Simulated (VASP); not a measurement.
The system is Re (an interface model).

```
Re
1.0
     2.77576    0.00000    0.00000
    -1.38788    2.40388    0.00000
     0.00000    0.00000   26.88679
Re
12
Cartesian
  0.0000 0.0000 26.8838
  0.0000 1.6026 2.2524
  0.0000 0.0000 4.4693
  0.0000 1.6026 6.7247
  1.3879 0.8013 8.9593
  0.0000 0.0000 11.2146
  1.3879 0.8013 13.4316
  0.0000 0.0000 15.6869
  0.0000 1.6026 17.9216
  1.3879 0.8013 20.1769
  0.0000 1.6026 22.3939
  1.3879 0.8013 24.6492
```

The cell was built by a generator and needn't be a form met in nature.

Base run:

| Property | Result |
| --- | --- |
| Program | VASP 6.6.1 |
| Functional | PBE |
| Potentials or basis | VASP PAW PBE potentials, release 64 (Re) |
| Cutoff | 520 eV |
| k mesh | 19 × 19 × 3 |
| Occupations | methfessel-paxton, width 0.1 eV |
| Spin | no spin polarisation |

Its results: band gap on the k mesh none (metal or under the smearing width); pressure -0.2 GPa; largest force 0.008 eV/Å.

The run is repeated on the same cell with these changes: dispersion from none to D3(BJ). What comes out?

Band gap on the k mesh none (metal or under the smearing width); pressure -7.4 GPa; largest force 0.007 eV/Å.

Dispersion adds attraction, which lowers the pressure at fixed volume and, as a term added to the energy, leaves the levels alone.

Not every run made on this cell is shown here.

Wall time of the runs with 12 atoms in the input: PBE+D3(BJ) single point, 4.1 min; PBE single point, 4.8 min. They ran on 8 MPI ranks of Intel Xeon 6975P-C (Granite Rapids). Launch command: `mpirun -np 8 vasp_std > vasp.out`. This isn't a like-for-like benchmark. The hosts were shared with other jobs.
